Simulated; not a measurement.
## Rolling up MgO: bending stiffness from tube energies

All numbers below come from an electronic-structure code, DFT PBE, scalar-relativistic, plane waves, PAW.

Cutoff 420 eV, Γ-centred meshes of like density (1×1×14 for the 16-atom cell), Gaussian smearing of 0.05 eV, energies at zero smearing and 0 K, each start's symmetry kept, no spin polarisation.

Tubes are rolled from the relaxed MgO monolayer (P-6m2, bond 1.91 Å, gap on the mesh 3.38 eV), with Mg inside where it is buckled; atoms and period are relaxed, and energies count from the flat sheet.

The flat sheet has 4.72 Å² an atom. The widest tube, (4,4), ends at a mean diameter of 7.28 Å and 40.8 meV/atom over the sheet.

Q: Take the bending stiffness from it and predict the energy of (4,0) (diameter 4.54 Å).

A: A thin elastic sheet bent to radius ρ stores D/2ρ² per area, so E = 2DS/d² per atom. The widest tube gives D = E d²/2S = 0.0408 × 7.28² / (2 × 4.72) = 0.23 eV. Then
```json
{"tube": "(4,4)", "d (Å)": "7.28", "2DS/d² (meV/atom)": "40.8", "computed (meV/atom)": "40.8", "gap on mesh (eV)": "3.11"}
{"tube": "(4,0)", "d (Å)": "4.54", "2DS/d² (meV/atom)": "104.9", "computed (meV/atom)": "132.8", "gap on mesh (eV)": "3.01"}
```

The computed energies fall as d^-2.5. With the diameters of the rolled, unrelaxed sheet (7.28, 4.20 Å) the law would give 122.6 meV/atom, so the choice of diameter matters in narrow tubes. The largest miss lies above the law: at such curvature the response needn't stay quadratic (angles close, bonds can rehybridise), and chirality can matter too. The flat sheet's gap on its mesh is 3.38 eV.

Timing: 3 timed runs behind this (PBE cell relaxation; inputs of 2 to 16 atoms) took 2.8 to 43 s of wall time each, on 4 threads of Intel Xeon 6975P-C (Granite Rapids) or Intel Xeon Platinum 8259CL (Skylake/Cascade Lake). Launch command of the longest: `dft run input.yaml --threads 4 --pin off --max-ram 11264MiB --backend cpu --events-out ev --progress --plain --runs-dir out`. The hosts were shared, and the program was a development build.
